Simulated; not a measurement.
# BaIn2: a trial structure relaxed

Aim: relax BaIn2 from this start, structure listed in a database for this formula (Imma, No. 74), and see where it ends.

Method: DFT PBE, scalar-relativistic, plane waves, PAW.

Symmetry: Imma, No. 74, orthorhombic system. The conventional cell has a = 5.294 Å, b = 8.632 Å, c = 8.633 Å, α = 90.00°, β = 90.00°, γ = 90.00°. Ba (site symmetry mm2) has 12 In at 3.57 to 3.94 Å as nearest neighbours. In (site symmetry m) is surrounded by 4 In at 3.01 to 3.13 Å.

Structure file:

```cif
data_structure
_symmetry_space_group_name_H-M 'Imma'
_symmetry_Int_Tables_number 74
_cell_length_a 5.2940
_cell_length_b 8.6324
_cell_length_c 8.6327
_cell_angle_alpha 90.000
_cell_angle_beta 90.000
_cell_angle_gamma 90.000
_cell_volume 394.51
loop_
_atom_site_label
_atom_site_type_symbol
_atom_site_symmetry_multiplicity
_atom_site_Wyckoff_symbol
_atom_site_fract_x
_atom_site_fract_y
_atom_site_fract_z
_atom_site_occupancy
Ba1 Ba 4 e 0.00000 0.25000 0.45172 1
In1 In 8 h 0.50000 0.06845 0.66052 1
```

The structure above is the start of the run; the results belong to its end.

Formation energies count from the elements, computed with the same settings in runs not shown here.

```
                          quantity                                                                      value
               cell (conventional)  a = 5.329 Å, b = 8.629 Å, c = 8.703 Å, α = 90.00°, β = 90.00°, γ = 90.00°
                       space group                                                              Imma (No. 74)
                            volume                                                              33.35 Å³/atom
                   gap on the mesh                                                               none (metal)
formation energy from the elements                                                             -0.506 eV/atom
```

The space group stayed Imma, and from the first guess the volume went from 32.88 to 33.35 Å³/atom. With -0.51 eV/atom it lies under the elements, which doesn't yet make it stable against other compounds of them.

Q: Write the input and the launch command of the relaxation that these results rest on.

The input that was run (others would do too):

input.yaml reads:

```yaml
crystal:
  lattice:
    - [-2.6469951082, 4.3161760975, 4.3163716675]
    - [2.6469951082, -4.3161760975, 4.3163716675]
    - [2.6469951082, 4.3161760975, -4.3163716675]
  atoms:
    - { symbol: Ba, position: [0.70172042, 0.45172042, 0.25] }
    - { symbol: Ba, position: [0.29827958, 0.54827958, 0.75] }
    - { symbol: In, position: [0.72896665, 0.16051534, 0.56845131] }
    - { symbol: In, position: [0.27103335, 0.83948466, 0.43154869] }
    - { symbol: In, position: [0.09206404, 0.16051534, 0.93154869] }
    - { symbol: In, position: [0.90793596, 0.83948466, 0.06845131] }
basis:
  ecutwfc: 420
kpoints:
  mp_grid: { grid: [8, 8, 8] }
hamiltonian:
  xc: pbe
scf:
  occupations: { method: gaussian, width: 0.1 }
output:
  forces: true
  stress: true
  eigenvalues: true
relax:
  adjacent_minimum: "off"
  f_tol: 0.01
  max_steps: 80
  cell: { stress_tol: 0.05 }
```

The run is started by

```bash
$ dft run input.yaml --threads 1 --pin off --max-ram 2560MiB --backend cpu --events-out ev --progress --plain --runs-dir out
```

Wall-clock times with 6 atoms in the input: PBE single point, 11 s; PBE cell relaxation, 4.1 min. They ran on one thread of Arm Neoverse V1. Each time covers all that its run computed. The hosts were shared, and the program was a development build.
